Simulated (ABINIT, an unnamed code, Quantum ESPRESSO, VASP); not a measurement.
# One calculation of GaF, 5 ways

```
CELL_PARAMETERS angstrom
2.88766 0.00000 0.00000
0.00000 2.88766 0.00000
0.00000 0.00000 3.91613
ATOMIC_POSITIONS crystal
Ga 0.00000 0.00000 0.00000
F 0.50000 0.50000 0.50000
```

Alike in all runs: task single point; functional PBE; k mesh 9 × 9 × 7; occupations fermi-dirac, width 0.05 eV; no spin polarisation; no spin-orbit coupling. Pressure is positive in compression and, in plane waves, holds the error of the finite cutoff, which the unnamed code's Pulay term estimates and takes out.

```json
{"program and potentials": "ABINIT, JTH PAW PBE v2.0", "plane-wave cutoff (eV)": "626", "notes": "-", "pressure (GPa)": "-3.95"}
{"program and potentials": "unnamed code, unnamed-code PAW (earlier soft set)", "plane-wave cutoff (eV)": "420", "notes": "Pulay term of +0.24 GPa included", "pressure (GPa)": "-3.75"}
{"program and potentials": "VASP, PBE PAW files F, Ga_d, 520 eV", "plane-wave cutoff (eV)": "520", "notes": "-", "pressure (GPa)": "-3.90"}
{"program and potentials": "Quantum ESPRESSO, SSSP 1.3 efficiency PBE", "plane-wave cutoff (eV)": "952", "notes": "-", "pressure (GPa)": "-3.86"}
{"program and potentials": "unnamed code, all-electron LAPW, scalar-relativistic", "plane-wave cutoff (eV)": "-", "notes": "-", "pressure (GPa)": "-3.76"}
```

The pressure spans -3.95 (ABINIT, JTH PAW PBE v2.0) to -3.75 GPa (unnamed code, unnamed-code PAW (earlier soft set)), with all-electron results at -3.76.

Differences between rows come from potentials, basis sets and numerical settings, since the functional is the same but for its coding. Runs on potential files found faulty are left out.

Wall times with 2 atoms in the input: PBE single point in the unnamed code (2 runs), 2 to 22 s each on one thread. The times give a sense of scale. The hosts were shared, and the unnamed code was a development build. Quantum ESPRESSO was version 7.5.
